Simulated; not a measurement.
Level of theory: DFT PBE, scalar-relativistic, plane waves, PAW. All cells share a 420 eV cutoff and Γ-centred k meshes spaced about 0.3 Å⁻¹ or finer (0.25 for metals, 2π included). No spin polarisation.

Relaxed forms of ScAl2N3:

Cell 1.

```
CELL_PARAMETERS angstrom
2.99656 0.00000 0.00000
-1.49828 2.59510 0.00000
0.00000 0.00000 7.30745
ATOMIC_POSITIONS crystal
Sc 0.00000 0.00000 0.00000
Al 0.66667 0.33333 0.66047
Al 0.33333 0.66667 0.33953
N 0.33333 0.66667 0.81603
N 0.66667 0.33333 0.18397
N 0.00000 0.00000 0.50000
```

Cell 2.

```
CELL_PARAMETERS angstrom
-1.48674 2.16249 4.45927
1.48674 -2.16249 4.45927
1.48674 2.16249 -4.45927
ATOMIC_POSITIONS crystal
Sc 0.00000 0.00000 0.00000
Al 0.66804 0.66804 0.00000
Al 0.33197 0.33197 0.00000
N 0.82048 0.32048 0.50000
N 0.17952 0.67952 0.50000
N 0.50000 0.00000 0.50000
```

Cell 3.

```
CELL_PARAMETERS angstrom
4.93806 -2.83976 0.00000
4.93806 2.83976 0.00000
0.00000 0.00000 5.02297
ATOMIC_POSITIONS crystal
Sc 0.67771 0.32229 0.02138
Sc 0.32229 0.67771 0.52138
Al 0.00670 0.33572 0.50509
Al 0.99330 0.66428 0.00509
Al 0.66428 0.99330 0.50509
Al 0.33572 0.00670 0.00509
N 0.02938 0.33250 0.12664
N 0.97062 0.66750 0.62664
N 0.69093 0.30907 0.59016
N 0.30907 0.69093 0.09016
N 0.66750 0.97062 0.12664
N 0.33250 0.02938 0.62664
```

Cell 4.

```
CELL_PARAMETERS angstrom
3.15348 0.00000 0.00000
-1.57674 2.73099 0.00000
0.00000 0.00000 8.00092
ATOMIC_POSITIONS crystal
Sc 0.00000 0.00000 0.22422
Al 0.66667 0.33333 0.56937
Al 0.00000 0.00000 0.88597
N 0.66667 0.33333 0.33718
N 0.00000 0.00000 0.65085
N 0.33333 0.66667 0.98241
```

Question: How do gap and energy differ between these forms?

Answer: Gaps on the mesh: 3.26 eV for cell 4, 2.99 eV for cell 3, 1.39 eV for cell 2, 1.07 eV for cell 1. Lowest in energy is cell 3; cell 1 lies 88 meV/atom higher, cell 2 lies 112 meV/atom higher and cell 4 lies 122 meV/atom higher. The widest gap doesn't belong to the lowest form. Counting N atoms around Al and Sc (those within 1.25 times the shortest such distance or 1.15 times the sum of covalent radii, 1.27 where that leaves under three; a plus sign parts nearer from farther groups): cell 1 (P-3m1, 9.5 Å³/atom) has Sc 6, Al 6; cell 2 (Immm, 9.6 Å³/atom) has Sc 6, Al 6; cell 3 (Cmc2_1, 11.7 Å³/atom) has Sc 4, Al 4; cell 4 (P3m1, 11.5 Å³/atom) has Sc 3+3, Al 4.

Gaps are read on each cell's k mesh and can be smaller between its points; Kohn–Sham gaps at this level usually fall short of measured ones. With atoms moved at random, cell 1 and cell 3 came back. Cell 2 and cell 4 had no clear such test and can be saddle points. Some types were kept out of the candidates beforehand, so the set may lack a known form.

The gaps split by framework: the two open forms with four-coordinate Al have wide gaps, while the two dense, rocksalt-like forms with six-coordinate Al and Sc have much narrower ones. In a nitride of Sc(III) and Al(III), the valence band edge is mainly N 2p and the empty Sc 3d states lie low in the conduction band. Octahedral coordination in a dense network probably broadens these d bands and lowers their edge.

Energy follows a different order. Small Al favours tetrahedral sites, which suits the wurtzite-like cell 3 at this Al-rich composition, but cell 4 also has four-coordinate Al and is the highest of the set. There Sc is confined to a single layer and bonds strongly to only three N atoms, with three more at weakly bonding distance, which suggests that poor Sc bonding and layer misfit cost more than the Al sites gain. The smaller volume of cell 1 implies that pressure would favour it over cell 3, though no transition pressure follows from these data.

Wall times, where recorded: PBE cell relaxation (4 runs, 6 to 12 atoms), 15 to 66 s each on one thread; PBE phonon run, 11 min on 3 threads. They ran on Intel Xeon 6975P-C (Granite Rapids). Launch command of the longest: `dft run input.yaml --threads 3 --pin off --max-ram 7680MiB --backend cpu --events-out ev --progress --plain --runs-dir out`. The times give a sense of scale, and aren't a controlled comparison. The hosts were shared, so the times are rough. The program was a development build.
